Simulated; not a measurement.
Level of theory: DFT PBE+D3(BJ), scalar-relativistic, plane waves, PAW. Settings: cutoff 420 eV, Γ-centred meshes spaced at most about 0.3 Å⁻¹, and about 0.25 Å⁻¹ or finer for metals (2π included), Gaussian smearing. No spin polarisation in the final relaxations.

Temperature and zero-point effects are left out.

Two forms of SnO2 were relaxed alike.

A.

```xyz
3
Lattice="3.9365 0.0000 0.0000 0.0000 3.9365 0.0000 0.0000 0.0000 4.2736" Properties=species:S:1:pos:R:3 pbc="T T T"
Sn    0.0000    0.0000    0.0000
O     0.0000    1.9683    0.0000
O     1.9683    0.0000    0.0000
```

B.

```xyz
6
Lattice="3.5372 0.0000 0.0000 0.0000 3.3499 0.0000 0.0000 0.0000 6.5436" Properties=species:S:1:pos:R:3 pbc="T T T"
Sn    1.7686    0.5029    2.9380
Sn    1.7686    2.8470    6.2098
O     0.0000    0.1934    0.2577
O     0.0000    3.1565    3.5295
O     1.7686    1.2687    4.9838
O     1.7686    2.0812    1.7120
```

**Question.** Which form is favoured at zero pressure, and by what margin per atom?

**Answer.** B is lower, by 0.61 eV/atom. A has space group P4/mmm (No. 123), 22.1 Å³/atom and no gap on its mesh; B has space group Pmc2_1 (No. 26), 12.9 Å³/atom and no gap. Counting O atoms around Sn (those within 1.25 times the shortest such distance or 1.15 times the sum of covalent radii), A has Sn 4 and B has Sn 5. Both come from invented guesses. The part of the Crystallography Open Database at hand lists SnO2 in space group No. 136, which no cell shown has.

The zero gap of Pmc2_1 may come from the functional, which often closes small gaps. Cells relaxed within their symmetry can be saddle points.

Of two of the runs behind this (PBE+D3(BJ) cell relaxation; inputs of 3 to 6 atoms), the shorter took 2.3 min of wall time and the longer 2.5 min, on one thread of Arm Neoverse V1. Launch command: `dft run input.yaml --threads 1 --pin off --max-ram 2560MiB --backend cpu --events-out ev --progress --plain --runs-dir out`. The hosts were shared, and the program was a development build.
